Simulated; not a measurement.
The calculation used an electronic-structure code, DFT PBE, scalar-relativistic, plane waves, PAW. Each cell gets a short relaxation within its symmetry: 420 eV, a coarse mesh through Γ, smearing of 0.2 eV, at most 16 steps to 0.08 eV/Å and 0.8 GPa. No spin polarisation. Energies are free energies per atom, good to about 0.1 eV/atom between metallic cells, end volumes are rough, and groups of ends are read at 0.1 Å.

These relaxed cells of Hf₂ZrGe₃ all derive from the bcc lattice, more or less distorted, and differ in how Zr, Hf and Ge are arranged on its sites.

Cell 1.

```
CELL_PARAMETERS angstrom
4.73795 0.00000 0.00000
-2.36897 4.10318 0.00000
0.00000 0.00000 5.95669
ATOMIC_POSITIONS crystal
Zr 0.66667 0.33333 0.00000
Hf 0.33333 0.66667 0.25600
Hf 0.33333 0.66667 0.74400
Ge 0.66667 0.33333 0.50000
Ge 0.00000 0.00000 0.00000
Ge 0.00000 0.00000 0.50000
```

Cell 2.

```
CELL_PARAMETERS angstrom
4.96452 0.00000 0.00000
-2.48226 4.29940 0.00000
0.00000 0.00000 5.42485
ATOMIC_POSITIONS crystal
Zr 0.00000 0.00000 0.00000
Hf 0.33333 0.66667 0.26240
Hf 0.66667 0.33333 0.73760
Ge 0.33333 0.66667 0.76549
Ge 0.66667 0.33333 0.23451
Ge 0.00000 0.00000 0.50000
```

Cell 3.

```
CELL_PARAMETERS angstrom
2.45047 -4.61433 0.00000
2.45047 4.61433 0.00000
0.00000 0.00000 5.31920
ATOMIC_POSITIONS crystal
Zr 0.50000 0.50000 0.50000
Hf 0.66217 0.33783 0.00000
Hf 0.33783 0.66217 0.00000
Ge 0.81584 0.18416 0.50000
Ge 0.18416 0.81584 0.50000
Ge 0.00000 0.00000 0.00000
```

Q: Which ordering is lowest in energy, and how far above it lie the others?

A: Cell 2 (P-3m1) is lowest; cell 1 (P-6m2) lies about 0.22 eV/atom higher and cell 3 (Cmmm) lies about 0.38 eV/atom higher. Cell 2, 19.3 Å³/atom: around Zr lie 2 Ge at 2.71 Å, 6 Ge at 3.14 Å and 6 Hf at 3.20 Å; Hf is surrounded by 5 Ge at 2.70–2.87 Å, 3 Ge at 3.14 Å and 3 Zr at 3.20 Å; around Ge on a site of symmetry 3m lie 5 Hf at 2.70–2.87 Å, 3 Zr at 3.14 Å and 3 Ge at 3.21 Å; Ge on a site of symmetry -3m is surrounded by 2 Zr at 2.71 Å, 6 Hf at 3.14 Å and 6 Ge at 3.21 Å. Cell 1, 19.3 Å³/atom: around Zr lie 3 Ge at 2.74 Å, 2 Ge at 2.98 Å and 6 Hf at 3.13 Å; around Hf lie 2 Hf at 2.91–3.05 Å, 9 Ge at 3.10–3.13 Å and 3 Zr at 3.13 Å; Ge on its first site is surrounded by 3 Ge at 2.74 Å, 2 Zr at 2.98 Å and 6 Hf at 3.10 Å; Ge on its second site has 3 Zr at 2.74 Å, 2 Ge at 2.98 Å and 6 Hf at 3.13 Å; 1 more site not described. Cell 3, 20.0 Å³/atom: Zr has 6 Ge at 2.91–2.98 Å, 4 Hf at 3.05 Å and 4 Ge at 3.62 Å; Hf has 5 Ge at 2.87–3.12 Å, 3 Hf at 2.94–2.99 Å, 2 Zr at 3.05 Å and 4 Ge at 3.62 Å; Ge on a site of symmetry m2m is surrounded by 2 Ge at 2.74 Å, 3 Zr at 2.91–2.98 Å, 2 Hf at 3.01 Å, 2 Ge at 3.16 Å, 1 Ge at 3.40 Å and 4 Hf at 3.62 Å; Ge on a site of symmetry mmm has 4 Hf at 2.87 Å, 2 Hf at 3.12 Å, 4 Ge at 3.16 Å and 4 Zr at 3.62 Å. Another cell of the search lies lower still, by about 0.29 eV/atom.

These runs have no spin–orbit coupling, which can matter for Hf. Cells relaxed within their symmetry can be saddle points. Other orderings may lie lower. Some types were kept out of the candidates beforehand, so the set may lack a known form.

Timing: 3 of the runs behind this (PBE cell relaxation; inputs of 6 atoms) took 61 to 80 s of wall time each, on one thread of Intel Xeon 6975P-C (Granite Rapids). Launch command: `dft run input.yaml --threads 1 --pin off --max-ram 2560MiB --backend cpu --events-out ev --progress --plain --runs-dir out`. The hosts were shared, and the program was a development build.
